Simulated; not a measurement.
**Levels of theory for In4Bi3P (ordering on zincblende)**

All numbers come from an electronic-structure code. Non-magnetic throughout. Whether this structure exists isn't addressed.

The cell is In4Bi3P, ordered on the zincblende lattice (P-43m) with 8 atoms a cell; cell and atoms were relaxed with r2SCAN. It is cubic, P-43m (No. 215); conventional cell a = 6.541 Å, 34.98 Å³ an atom. P has 4 In at 2.64 Å; In has 1 P at 2.64 Å and 3 Bi at 2.90 Å; Bi has 4 In at 2.90 Å.

```cif
data_structure
_symmetry_space_group_name_H-M 'P 1'
_symmetry_Int_Tables_number 1
_cell_length_a 6.5409
_cell_length_b 6.5409
_cell_length_c 6.5409
_cell_angle_alpha 90.000
_cell_angle_beta 90.000
_cell_angle_gamma 90.000
_cell_volume 279.84
loop_
_atom_site_label
_atom_site_type_symbol
_atom_site_fract_x
_atom_site_fract_y
_atom_site_fract_z
_atom_site_occupancy
P1 P 0.00000 0.00000 0.00000 1
In1 In 0.76689 0.76689 0.76689 1
Bi1 Bi 0.50000 0.50000 0.00000 1
In2 In 0.23311 0.23311 0.76689 1
Bi2 Bi 0.50000 0.00000 0.50000 1
In3 In 0.23311 0.76689 0.23311 1
Bi3 Bi 0.00000 0.50000 0.50000 1
In4 In 0.76689 0.23311 0.23311 1
```

Band edges at fixed r2SCAN geometry:
```tsv
level	k mesh	gap (eV)	kind	edges	least direct gap (eV)
PBE	4×4×4	none (overlap 0.18)	–	–	–
PBE+SOC	4×4×4	none (overlap 0.63)	–	–	–
r2SCAN	4×4×4	0	–	–	–
```
All runs use a smearing of 0.02 eV.
Wave cutoffs: 420 eV, 500 eV (r2SCAN).

With r2SCAN the gap closes, the bands meeting at Γ. With PBE+SOC the bands overlap by 0.63 eV (counted from 1, band 102 peaks at Γ and band 103 bottoms out at R): no gap.

No level opens a gap, but no hybrid is among them, and semilocal functionals can close a real gap.

Only the levels marked +SOC include spin-orbit coupling.

Overlapping bands make a metal at that level, for which these meshes are coarse; small forces, stresses and energy differences are uncertain.

Cost: 5 timed runs behind this (inputs of 8 atoms) needed 4.3 to 43 s of wall time each (median 19 s), on 2 threads of AMD EPYC 7R13 (Zen 3), plus one NVIDIA H100 GPU for one of the runs. Of these: r2SCAN single point, 12 s on 2 threads; PBE band structure, 19 s on 2 threads; PBE relaxation, 23 s on 2 threads; r2SCAN relaxation, 43 s on 2 threads. Launch command of the longest: `dft run input.yaml --threads 2 --pin off --max-ram 20275MiB --backend cpu --events-out ev --progress --plain --runs-dir out`. This isn't a like-for-like benchmark. The hosts were shared, and the program was a development build.
